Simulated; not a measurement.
**Which arrangement of a defect in rutile TiO2 is lowest?**

Calculated with an electronic-structure code (density functional theory, PAW, plane waves); no spin–orbit coupling unless a column names it. Supercell Ti22Bi2O48, charge 0, a = 9.183 Å, b = 9.183 Å, c = 8.817 Å, α = 90.00°, β = 90.00°, γ = 90.00°, the single k point (¼, ¼, ¼) without its symmetry partners. All starts hold the same atoms, so total energies compare directly. Each was relaxed with PBEsol in a fixed cell; other functionals are single points on PBEsol atoms.

Starts (places in fractions of the cell):
- start 1: Bi started on a Ti site and Bi started on a Ti site, 4.59 Å apart on the ideal sites at (0.500, 0.500, 0.333; 0.000, 0.500, 0.333)
- start 2: Bi started on a Ti site and Bi started on a Ti site, 7.13 Å apart on the ideal sites at (0.500, 0.500, 0.333; 0.000, 0.000, 0.000)
- start 3: Bi started on a Ti site and Bi started on a Ti site, 3.56 Å apart on the ideal sites at (0.500, 0.500, 0.333; 0.250, 0.250, 0.167)
- start 4: Bi started on a Ti site and Bi started on a Ti site, 2.94 Å apart on the ideal sites at (0.500, 0.500, 0.333; 0.500, 0.500, 0.000)

Problem. Which start is likely to end lowest, and by about how much?

Solution. PBEsol: start 3, by 0.01 eV over the next; r²SCAN: start 3, by 0.01 eV over the next.

```csv
start,PBEsol energy above the lowest (eV),r²SCAN energy above the lowest (eV),"moment (μB; PBEsol, r²SCAN)",nearest atoms at the end (Å)
start 1,0.01,0.01,0 (no spin),"O 2.19, O 2.19, O 2.23, O 2.23"
start 2,0.23,0.21,0 (no spin),"O 2.18, O 2.18, O 2.19, O 2.21"
start 3,0.00,0.00,0 (no spin),"O 2.03, O 2.03, O 2.08, O 2.08"
start 4,0.53,0.54,0 (no spin),"O 2.03, O 2.04, O 2.04, O 2.04"
```

The functionals agree on the lowest. The two lowest structures lie within 0.01 eV by r²SCAN, inside the errors of such a cell. In start 1 the two lie half a cell apart, so each meets a partner on both sides.

Nearest atoms count from the first placed atom, else from the first vacant site. Each end is a point of small forces, not tested as a minimum, and a lower structure may exist that no start reached.

Cost: 9 timed runs behind this (inputs of 72 atoms) took 4.7 to 26 s of wall time each (median 15 s), on one NVIDIA GB300 GPU, with 8 threads of Arm Neoverse V2. For example: r2SCAN single point (4 runs), 4.7 to 5.1 s each; PBEsol relaxation (3 runs), 17 to 26 s each. Launch command: `dft run in.yaml --threads 8 --pin off --max-ram 118750MiB --runs-dir r --events-out ev --progress --plain --backend cuda --devices 0,`. The times give a sense of scale, and aren't a controlled comparison. The hosts were shared with other jobs. The program was a development build.
